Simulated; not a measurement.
Theory: DFT PBE, scalar-relativistic, plane waves, PAW. Settings: cutoff 420 eV, Γ-centred meshes spaced at most about 0.3 Å⁻¹, and about 0.25 Å⁻¹ or finer for metals (2π included), Gaussian smearing. No spin polarisation.

All energies are static (0 K, no zero-point motion).

Two forms of TiAsS3 were relaxed alike.

A. Space group P4mm (No. 99), tetragonal, a = 4.630 Å, c = 5.857 Å. Ti is surrounded by 1 S at 2.10 Å and 4 S at 2.47 Å; around As lie 4 S at 2.51 Å; S on a site of symmetry 2mm is surrounded by 2 Ti at 2.47 Å and 2 As at 2.51 Å; S on a site of symmetry 4mm has 1 Ti at 2.10 Å.

B. Space group C2/m (No. 12), monoclinic, a = 7.144 Å, b = 10.478 Å, c = 7.125 Å, β = 113.1°. Ti has 2 S at 2.30 Å and 4 S at 2.53–2.59 Å; As has 2 S at 2.29 Å and 1 As at 2.52 Å; S on a site of symmetry 1 has 1 As at 2.29 Å and 2 Ti at 2.53–2.59 Å; around S on a site of symmetry m lie 2 Ti at 2.30 Å.

Question: Which is lower in energy, and by how much?

Answer: B is lower, by 190 meV/atom. A has space group P4mm (No. 99), 25.1 Å³/atom and no gap on its mesh; B has space group C2/m (No. 12), 24.5 Å³/atom and a gap of 0.61 eV. Counting S atoms around As and Ti (those within 1.25 times the shortest such distance or 1.15 times the sum of covalent radii, 1.27 where that leaves under three; a plus sign parts nearer from farther groups), A has Ti 1+4, As 4 and B has Ti 2+4, As 2. B holds As–As pairs (shortest 2.52 Å); in A the shortest As–As distance is 4.63 Å. Both come from invented guesses.

Weakly bound directions are ill-defined at this level, which has no dispersion term (P4mm, C2/m), and this can change margins and order among such cells. Kohn–Sham gaps at this level usually fall short of measured ones. In P4mm an odd number of electrons in the primitive cell allows no gap without spin; a larger cell or a magnetic state could open one. Cells relaxed within their symmetry can be saddle points.
